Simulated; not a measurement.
input.yaml:

```yaml
crystal:
  lattice:
    - [0.0, 3.0265318029, 3.0265318029]
    - [3.0265318029, 0.0, 3.0265318029]
    - [3.0265318029, 3.0265318029, 0.0]
  atoms:
    - { symbol: La, position: [0.5132164479, 0.5132164479, 0.4867835521] }
    - { symbol: P, position: [0.0, 0.0, 0.0] }
basis:
  ecutwfc: 420
  ecutrho_ratio: 4
kpoints:
  mp_grid: { grid: [10, 10, 10] }
hamiltonian:
  xc: pbe
scf:
  occupations: { method: gaussian, width: 0.05 }
output:
  forces: true
  stress: true
  eigenvalues: true
```

Launched as:
```sh
dft run input.yaml --threads 2 --pin off --max-ram 3072MiB --backend cpu --events-out ev --progress --plain --runs-dir out
```

The start was a prototype's sites filled with these elements; the Crystallography Open Database holds the compound in this structure.

Task: What will the run give?

Result: Pressure 0.1 GPa, gap on the mesh zero (metallic), largest force component 0.191 eV/Å (PBE, scalar-relativistic).

What the program printed, in part:

```
Pseudopotentials: kind: paw
Pseudopotential: La, paw, valence charge 11, recommended cutoff 420 eV (normal), La.paw
Pseudopotential: P, paw, valence charge 5, recommended cutoff 420 eV (normal), P.paw
Crystal: 2 atoms, lattice volume = 55.445 Å³
Basis set: ecut = 420 eV, 1067 PW (Γ), exchange–correlation on 60×60×60 points (8 copies of the dense FFT grid, shifted against one another)
Bands: 12, of which v1, the nominal top of the filled ones, is band 8 counted from 1 (7 counted from 0)
Symmetry: 8 space group operations
Space group: I4mm (ITA 107), of the structure as read, at distance tolerance 3.8e-5 Å
k-points: 102 of 1000 (time reversal used)
Initial density: superposition of atomic densities (neutral atoms: chi_scale 0, normalization atom), corrected by the library's trained network
Initial wavefunctions: pseudopotential atomic-orbital guess
Functional: x = pbe(κ = 0.804, μ = 0.21951), c = pbe(β = 0.06672)
```

SCF trace (energy estimate counted from the last row):
| iteration | ΔE (eV) | density residual (eV) |
| --- | --- | --- |
| 1 | -1.0e-03 | 1.18e-3 |
| 2 | -6.1e-05 | 4.06e-4 |
| 3 | 2.8e-05 | 1.15e-5 |
| 4 | 2.0e-06 | 1.18e-6 |
| 5 | 0.000 | 7.61e-8 |
| 6 | 0.000 | 7.47e-9 |

```
SCF 1 converged in 6 iterations: F = -7008.952088 eV  dr2 = 7.47e-9
SCF converged after 6 iterations
Free energy (F): -7008.952088 eV
E sigma→0 (E₀):  -7008.952019 eV
Entropy (-TS):   -0.000138 eV (-0.069 meV/atom)
Fermi energy:    8.869557 eV
--- Forces (eV/Å), atoms counted from 1 ---
  atom   1  La     0.00000000     0.00000000    -0.19146919
  atom   2  P      0.00000000     0.00000000     0.19147629
--- Stress (GPa, compression-positive) ---
       -0.089192       0.000000       0.000000
        0.000000      -0.089192       0.000000
        0.000000       0.000000       0.421506
  P = ⅓ Tr σ = 0.0810 GPa (0.810 kbar)
--- Band table (eV; the first three rows and the last of 102) ---
  k-point 0: bands = ["-22.9846", "-6.5104", "-6.5064", "-6.5064", "-0.3195", "8.8750", "8.8750", "8.8776", "10.6165", "10.6347", "10.6347", "11.3892"]
  k-point 1: bands = ["-22.9803", "-6.5784", "-6.5134", "-6.5111", "-0.1892", "8.4029", "8.5981", "8.6313", "10.6040", "10.7487", "10.7546", "11.5257"]
  k-point 2: bands = ["-22.9690", "-6.7529", "-6.5257", "-6.5234", "0.1529", "7.5295", "8.0677", "8.0861", "10.6415", "11.0479", "11.0504", "11.7031"]
  k-point 101: bands = ["-22.9253", "-6.9861", "-6.6941", "-6.6941", "0.0622", "7.9163", "8.6853", "8.6853", "8.7664", "11.6481", "11.6793", "11.7550"]
```

It ran for 6 s on 2 threads of Arm Neoverse N1, on a shared host, peak memory 0.39 GiB.

Absolute energies hang on the potentials; compare differences alone.

For elements this heavy, spin–orbit coupling would shift levels and gaps; it isn't included here.
